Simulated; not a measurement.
**PbF2 (Fluorocronite): a single-point run**

Wanted: a converged single-point run for PbF2 (Fluorocronite), and a check of what comes out. The structure is shown as the input types it.

Computed with an electronic-structure code (DFT, PBE, all-electron LAPW, scalar-relativistic, unless a step's input says otherwise).

## 1. The structure to begin with

The structure is cubic, space group Fm-3m (No. 225). Conventional cell: a = 6.000 Å, b = 6.000 Å, c = 6.000 Å, α = 90.00°, β = 90.00°, γ = 90.00°. Pb (site symmetry m-3m) is surrounded by 8 F at 2.60 Å. F (site symmetry -43m) is surrounded by 4 Pb at 2.60 Å.

Coordinates:

```
CELL_PARAMETERS angstrom
0.00000 2.99997 2.99997
2.99997 0.00000 2.99997
2.99997 2.99997 0.00000
ATOMIC_POSITIONS crystal
Pb 0.00000 0.00000 0.00000
F 0.25000 0.25000 0.25000
F 0.75000 0.75000 0.75000
```

## 2. The run

Contents of input.yaml:

```yaml
crystal:
  lattice:
    - [0.0, 2.9999686944, 2.9999686944]
    - [2.9999686944, 0.0, 2.9999686944]
    - [2.9999686944, 2.9999686944, 0.0]
  atoms:
    - { symbol: Pb, position: [0.0, 0.0, 0.0] }
    - { symbol: F, position: [0.25, 0.25, 0.25] }
    - { symbol: F, position: [0.75, 0.75, 0.75] }
kpoints:
  mp_grid: { grid: [8, 8, 8] }
  band_path:
    path:
      - [0.0, 0.0, 0.0]
      - [0.5, 0.0, 0.5]
      - [0.625, 0.25, 0.625]
      - [0.375, 0.375, 0.75]
      - [0.0, 0.0, 0.0]
      - [0.5, 0.5, 0.5]
      - [0.5, 0.25, 0.75]
      - [0.5, 0.0, 0.5]
    npoints: 14
scf:
  occupations: { method: fermi_dirac, width: 0.02 }
  convergence: { dr2_threshold: 1.0e-20 }
  max_iter: 75
hamiltonian:
  xc: pbe
  pseudopotentials: { kind: all_electron, lapw: { basis_error: 0.0005 } }
output:
  forces: true
  stress: true
  eigenvalues: true
  populations: true
```

The run is started by

```console
> dft run input.yaml --threads 1 --pin off --max-ram 3072MiB --backend cpu --events-out ev --progress --plain --runs-dir out
```

**Question.** How will this run end, and is anything wrong with its input?

This run ends as converged. That alone doesn't make the input a sound one.

The suspect setting: scf.convergence.dr2_threshold is 1.0e-20. The risk: threshold needlessly tight. Once met, so tight a threshold does no harm; it costs cycles.

Run again and compare: delete scf.convergence.dr2_threshold (the default then holds).

Timing: of two timed runs behind this (inputs of 3 atoms), the shorter needed 45 s of wall time and the longer 58 s, on one thread of Arm Neoverse N1. The hosts were shared with other jobs. The program was a development build.
